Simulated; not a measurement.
## Formation energy of rocksalt-structured LuTe

Computed with an electronic-structure code (plane waves, PAW, 420 eV cutoff): PBE, scalar-relativistic, no spin polarisation, 10×10×10 k-mesh, Gaussian smearing of 0.05 eV; PAW files: the program's generated set soft_2.

The start was a prototype's sites filled with these elements; the Crystallography Open Database holds the compound in this structure.

The structure is cubic, space group Fm-3m (No. 225). The conventional cell has a = 6.046 Å, b = 6.046 Å, c = 6.046 Å, α = 90.00°, β = 90.00°, γ = 90.00°. Lu (site symmetry m-3m) has 6 Te at 3.02 Å as nearest neighbours. Te (site symmetry m-3m) is surrounded by 6 Lu at 3.02 Å. (Shells end 15 % past the nearest neighbour.)

The elements were computed in their standard states with the same datasets, cutoff and functional. Absolute energies hang on the potentials; compare differences alone.

Energy of the relaxed cell (2 atoms, smearing extrapolated to zero): -21714.466 eV. Elements, in eV/atom: Lu -14732.426, Te -6979.958.

Task: What is the formation energy?

Result: [-21714.466 − (1 × -14732.426 + 1 × -6979.958)] / 2 = -1.04 eV/atom, or -100 kJ per mole of atoms.

The value is for 0 K, without zero-point energy. A negative value shows stability against the elements alone, not against other compounds or structures.

With 41 valence electrons in the calculation's cell and no magnetic order, the bands, two electrons each, can't all be full or empty: band theory demands a metal. (Only strong correlation, outside this picture, could make a Mott insulator of it.) A formal count (Lu³⁺, Te²⁻) leaves 1 electron a formula unit beyond the anions' closed shells. It goes into the bands above the anion p states, which fits the metal found.

Scalar-relativistic only: spin–orbit splittings of the heavy atoms' levels are missing. Spin polarisation wasn't tried. The relaxed cell is 4 % larger in volume than the cell of this structure in the Crystallography Open Database (26.48 Å³/atom, 1964).

The PBE single point behind this (2 atoms in its input) took 8 s (wall time) on 2 threads of Intel Xeon 6975P-C (Granite Rapids), with a peak memory of 0.49 GiB. Command: `dft run input.yaml --threads 2 --pin off --max-ram 3072MiB --backend cpu --events-out ev --progress --plain --runs-dir out`. The host was shared, so the time is rough. The program was a development build.
